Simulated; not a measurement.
# RbGdS$_{2}$: reading a single point

```yaml
crystal:
  lattice:
    - [2.03642, 3.47343, -0.00474]
    - [-2.11622, 3.51950, 0.10781]
    - [-0.17948, -2.22201, 7.75727]
  atoms:
    - { symbol: Rb, position: [0.02480, 0.97469, 0.99300] }
    - { symbol: Gd, position: [0.49636, 0.52901, 0.50959] }
    - { symbol: S, position: [0.19306, 0.25122, 0.69720] }
    - { symbol: S, position: [0.79974, 0.74065, 0.29819] }
```

Single point with r2SCAN, spin-orbit coupling. Cutoff 500 eV, PAW datasets, 5×5×3 (shifted by 0, 0.5, 0.5 steps) k mesh, methfessel-paxton filling (width 0.0187 eV).

Magnetic state (reached from a saved solution, and it need not be the lowest): Gd2 along (-0.02, -0.28, 0.96).

(1) Is the cell too large or too small?

(2) Give the Bader charges.

(3) How large are the moments?

(4) Metal or insulator? Give the gap.

Origin: a cell with some sites substituted, so it need not be a known compound. Caveats: an odd or shifted mesh can miss the band edges, so this level's true gap may be smaller; f shells without a U or exact exchange are poorly placed.

Answers

(1) The pressure is 0.1 GPa (compression positive), so with the atoms held at these fractions the cell is close to zero pressure; the forces are large, so a full relaxation may end otherwise. The principal stresses -4.0, 0.9, 3.5 GPa differ, so its shape would change too.

(2) Bader charges in e: Rb +0.80, Gd +1.94, S -1.37. In the mean Gd gives up most and S takes most.

(3) Gd2 7.00 μB of spin moment in Bader basins; net size 6.97 μB a cell.

(4) The gap on the k mesh is 2.46 eV; the mesh may miss the band edges, so the true gap of this level can be smaller.

Time and hardware: the run behind this (4 atoms in its input) needed 4.4 min on 2 threads (processor not recorded). The program was a development build.
